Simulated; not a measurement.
Input

```yaml
crystal:
  lattice:
    - [3.6801305663, 0.0, 0.0]
    - [-1.8400652832, 3.1870865597, 0.0]
    - [0.0, 0.0, 5.9259373005]
  atoms:
    - { symbol: Gd, position: [0.3333333333, 0.6666666667, 0.25], spin: 7.287, spin_axis: [0, 0, 1] }
    - { symbol: Gd, position: [0.6666666667, 0.3333333333, 0.75], spin: -7.287, spin_axis: [0, 0, 1] }
hamiltonian:
  xc: rpbe
  pseudopotentials:
    kind: paw_fr
    paw:
      Gd: "pseudopotentials/Gd.paw"
basis:
  ecutwfc: 420
  fft_grid_basis: typed
kpoints:
  mp_grid: { grid: [10, 10, 6], shift: [0, 0, 0] }
magnetization:
  noncollinear: true
  spin_orbit: true
scf:
  occupations: { method: fermi_dirac, width: 0.05 }
```

Output

```
band count auto-derived: 60, from the close of a first SCF at 44 (N_el = 36.0; filled up to band 36; 44 by the electrons, moments and atoms)
Engine: dft, x86_64-unknown-linux-gnu
Pseudopotentials: kind: paw_fr
Pseudopotential: Gd, paw_fr, valence charge 18, recommended cutoff 420 eV (normal) 
Functional definition: RPBE
  parameter kappa = 0.804
  parameter beta = 0.06672455060314922
  exchange = rpbe_x(kappa = kappa, mu = beta*pi^2/3)
  correlation = pbe_c(beta = beta)
Crystal: 2 atoms, lattice volume = 69.505 Å³
Basis set: ecut = 420 eV, 1387 PW (Γ)
Bands: 44, of which v1, the nominal top of the filled ones, is band 36 counted from 1 (35 counted from 0)
Symmetry: 12 space group operations + 12 with time reversal
Magnetic group: BNS 194.266 (UNI 1496), of the structure as read, at distance tolerance 4.1e-5 Å
k-points: 88 of 600
Projection manifold: j_resolved (fully-relativistic pseudo-atomic orbitals)
Non-local potential: Gd, projectors of the file, l = 0: 3, l = 1: 4, l = 2: 4, l = 3: 6
PAW form: soft (Blöchl's): semilocal exchange-correlation on the pseudo side does not see the compensation charge
PAW frozen core: Gd, regenerated for the run's functional, and the local potential with it (the file was generated under x = pbe(κ = 0.804, μ = 0.2195149727645171), c = pbe(β = 0.06672455060314922))
PAW one-centre angular grid: Gd, 590 points (default); XC on its mesh's 2841 points in the sphere
Initial density: superposition of atomic densities (chi_scale 0.1, normalization cell)
Starting moments: Σ|m| = 14.574 μB on 2 of 2 sites
Initial wavefunctions: pseudopotential atomic-orbital guess
Functional: x = rpbe, c = pbe(β = 0.06672455060314922)
SCF iter   1: F=—  HF=-18701.756040 eV  |F-HF|=—  |Δ(HF+E_count)|=         —  Δρ=4.81e-1  dr2=2.25e0  dr2_m=3.69e1  ethr=3.10e-3  |M|=1.58e-15 ∫|m|=1.54e1 μB  |m|>n=0.0e0 m-floor=5.8e-3 τ_xc=2.4e-37  β_m=1.00  ⟨swp⟩=6.8  Hψ=21128  notcnv=0
spin=Noncollinear: Kerker preconditioning applied to the charge; magnetization (m_x, m_y, m_z) channels mix plain (no charge-response kernel on spin).
SCF iter   2: F=—  HF=-18694.795106 eV  |F-HF|=—  |Δ(HF+E_count)|=    6.96e0  Δρ=3.42e-2  dr2=5.24e-1  dr2_m=1.87e-1  ethr=3.10e-3  |M|=1.54e-15 ∫|m|=1.41e1 μB  |m|>n=0.0e0 m-floor=8.0e-5 τ_xc=5.8e-18  β_m=0.30  ⟨swp⟩=6.6  Hψ=10866  notcnv=0  defer=16
SCF iter   3: F=—  HF=-18701.333644 eV  |F-HF|=—  |Δ(HF+E_count)|=    6.54e0  Δρ=4.37e-2  dr2=1.02e0  dr2_m=3.04e-1  ethr=1.46e-3  |M|=1.03e-15 ∫|m|=1.51e1 μB  |m|>n=0.0e0 m-floor=8.0e-5 τ_xc=3.4e-18  β_m=1.00  ⟨swp⟩=3.0  Hψ=8974  notcnv=1  defer=6
SCF iter   4: F=—  HF=-18703.349486 eV  |F-HF|=—  |Δ(HF+E_count)|=    2.02e0  Δρ=2.36e-2  dr2=4.02e-1  dr2_m=1.46e-3  ethr=1.46e-3  |M|=3.29e-16 ∫|m|=1.50e1 μB  |m|>n=0.0e0 m-floor=8.0e-5 τ_xc=2.0e-18  β_m=0.30  ⟨swp⟩=5.0  Hψ=7874  notcnv=0  defer=4
...
SCF 2 converged in 18 iterations: F = -18706.588303 eV  dr2 = 5.68e-9
SCF converged after 47 iterations (29 of them on 44 bands)
Stability not checked: this state was not tested for a lower state beside it, because this non-collinear magnet's GGA is evaluated by the locally collinear projection, under which the energy is not smooth in the magnetisation (locally_collinear_gga; see scf.lower_state_search)
Magnetization: |M| = 0.0000 μB,  M = (-0.0000, -0.0000, -0.0000) μB
Absolute magnetization: 14.9150 μB (∫|m|, with the PAW one-centre terms)
  site 0: m = (+0.0000, -0.0000, +7.2383) μB, |m| = 7.2383 μB  (R = 1.50 Å)
  site 1: m = (-0.0000, +0.0000, -7.2383) μB, |m| = 7.2383 μB  (R = 1.50 Å)
Free energy (F): -18706.588303 eV
Harris-Foulkes:  -18706.588347 eV  (|F-HF|=4.42e-5)
Internal energy: -18706.556223 eV  (E = F + TS)
E sigma→0 (E₀):  -18706.572263 eV
Entropy (-TS):   -0.032080 eV (-16.040 meV/atom)
Fermi energy:    11.638821 eV
--- Per-component energies (eV) ---
  E_band       = -86.553496
  E_kinetic    = 802.605416
  E_local      = -4348.926549  (includes V_loc(G=0)·N_el)
  E_nonlocal   = 578.304736
  E_hartree    = 1796.135799
  E_xc         = -465.106662
  E_vxc        = -502.821276  (∫ρ·V_xc dr)
  E_paw        = -12940.318674  (= ΣΔE_a)
  E_vpaw       = -207.989430  (= ΣTr[D̂ρ^β])
  E_aug_tail   = 0.000000  (compensation charges beyond the density's cutoff)
  E_ewald      = -4128.984726
  E_core_change = -0.265564  (= ΣΔE_core)
  E_smearing   = -0.032080  (= −TS)
  E_closure    = 0.000000  (closes the sum)
  Σ components = -18706.588303   (vs F -18706.588303, Δ=0.00e0)
--- Band table (eV; the first three rows and the last of 88) ---
  k-point 0: bands = ["-33.5517", "-33.5517", "-30.3688", "-30.3688", "-13.3826", "-13.3826", "-12.6679", "-12.6679", "-9.4938", "-9.4938", "-8.5657", "-8.5657", "-7.8856", "-7.8856", "-7.1552", "-7.1552", "6.6841", "6.6841", "6.8118", "6.8118", "6.9412", "6.9412", "7.0298", "7.0298", "7.0850", "7.0850", "7.1594", "7.1594", "7.2471", "7.2471", "7.3577", "7.3577", "9.8233", "9.8233", "11.9488", "11.9488", "12.0510", "12.0510", "12.1335", "12.1335", "12.2284", "12.2284", "12.3970", "12.3970", "12.4338", "12.4338", "12.6182", "12.6182", "12.9524", "12.9524", "13.1647", "13.1647", "13.3647", "13.3647", "13.7029", "13.7029", "14.4166", "14.4166", "14.6693", "14.6693"]
  k-point 1: bands = ["-33.5517", "-33.5517", "-30.3689", "-30.3689", "-13.3798", "-13.3798", "-12.6694", "-12.6694", "-9.4935", "-9.4935", "-8.5455", "-8.5455", "-7.9139", "-7.9139", "-7.1556", "-7.1556", "6.6849", "6.6849", "6.8123", "6.8123", "6.9412", "6.9412", "7.0285", "7.0285", "7.1593", "7.1593", "7.2470", "7.2470", "7.2607", "7.2607", "7.3602", "7.3602", "9.7298", "9.7298", "11.9386", "11.9386", "12.0557", "12.0557", "12.0837", "12.0837", "12.2352", "12.2352", "12.4126", "12.4126", "12.4428", "12.4428", "12.6113", "12.6113", "12.8052", "12.8052", "13.0905", "13.0905", "13.2801", "13.2801", "13.5652", "13.5652", "14.2078", "14.2078", "14.3458", "14.3458"]
  k-point 2: bands = ["-33.5516", "-33.5516", "-30.3691", "-30.3691", "-13.3740", "-13.3740", "-12.6723", "-12.6723", "-9.4931", "-9.4931", "-8.4986", "-8.4986", "-7.9768", "-7.9768", "-7.1564", "-7.1564", "6.6859", "6.6859", "6.8132", "6.8132", "6.9411", "6.9411", "7.0260", "7.0260", "7.1593", "7.1593", "7.2486", "7.2486", "7.3562", "7.3562", "7.7425", "7.7425", "9.3682", "9.3682", "11.8931", "11.8931", "11.9844", "11.9844", "12.0655", "12.0655", "12.2515", "12.2515", "12.4461", "12.4461", "12.4565", "12.4565", "12.6017", "12.6017", "12.6967", "12.6967", "12.9761", "12.9761", "13.1596", "13.1596", "13.2405", "13.2405", "13.9336", "13.9336", "14.0447", "14.0447"]
  k-point 87: bands = ["-33.5166", "-33.5166", "-30.3253", "-30.3253", "-13.5545", "-13.5545", "-12.7209", "-12.7209", "-9.8428", "-9.8428", "-8.6742", "-8.6742", "-7.9826", "-7.9826", "-7.5462", "-7.5462", "6.6883", "6.6883", "6.8245", "6.8245", "6.9106", "6.9106", "7.0720", "7.0720", "7.1201", "7.1201", "7.2522", "7.2522", "7.3537", "7.3537", "10.9304", "10.9304", "10.9583", "10.9583", "11.3975", "11.3975", "11.6530", "11.6530", "11.6620", "11.6620", "12.0091", "12.0091", "12.2238", "12.2238", "12.3384", "12.3384", "12.3934", "12.3934", "12.4726", "12.4726", "12.6105", "12.6105", "12.6420", "12.6420", "13.0441", "13.0441", "14.4018", "14.4018", "14.8194", "14.8194"]
```

Open f shells have many self-consistent states, so the state found may not be the lowest.

Cost: the run behind this (2 atoms in its input) took 2.7 min (wall time) on 4 threads (processor not recorded). The program was a development build.
